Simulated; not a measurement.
**CdO: a single-point run**

Aim: a sound single-point run of CdO. The structure is shown as the input types it.

Computed with an electronic-structure code (density functional or hybrid calculation with the settings of its input, plane waves (as first typed), unless a step's input says otherwise).

3 further runs of the same task are left out: 3 that didn't finish.

### 1 Starting point

It takes space group Fm-3m (No. 225, cubic). The conventional cell has a = 4.706 Å, b = 4.706 Å, c = 4.706 Å, α = 90.00°, β = 90.00°, γ = 90.00°. Cd (site symmetry m-3m) has 6 O at 2.35 Å as nearest neighbours. O (site symmetry m-3m) has 6 Cd at 2.35 Å as nearest neighbours.

Coordinates:

```
CELL_PARAMETERS angstrom
0.00000 2.35300 2.35300
2.35300 0.00000 2.35300
2.35300 2.35300 0.00000
ATOMIC_POSITIONS crystal
Cd 0.00000 0.00000 0.00000
O 0.50000 0.50000 0.50000
```

### 2 Running it

File input.yaml:

```yaml
crystal:
  lattice:
    - [0.0, 2.3530013821, 2.3530013821]
    - [2.3530013821, 0.0, 2.3530013821]
    - [2.3530013821, 2.3530013821, 0.0]
  atoms:
    - { symbol: Cd, position: [0.0, 0.0, 0.0] }
    - { symbol: O, position: [0.5, 0.5, 0.5] }
kpoints:
  mp_grid: { grid: [6, 6, 6] }
hamiltonian:
  xc: pbe
scf:
  occupations: { method: methfessel_paxton, width: 4 }
  n_extra_bands: 4
output:
  forces: true
  stress: true
  eigenvalues: true
```

On the command line:

```console
$ dft run input.yaml --threads 4 --pin off --max-ram 3686MiB --backend cpu --events-out ev --progress --plain --runs-dir out
```

**Question.** How will this run end, and is anything wrong with its input?

The run converged and reported no error. Convergence says nothing about whether the input makes sense.

The suspect setting: scf.occupations.method is methfessel_paxton; scf.occupations.width is 4. A smearing this wide moves electrons out of filled levels into empty ones.

To check: set scf.occupations.method to fermi_dirac and scf.occupations.width to 0.02.

Timing: of two timed runs behind this (inputs of 2 atoms), the shorter took 0.95 s of wall time and the longer 1.1 s, on 4 threads (processor not recorded). Among them: PBE single point, 0.95 s. The program was a development build.
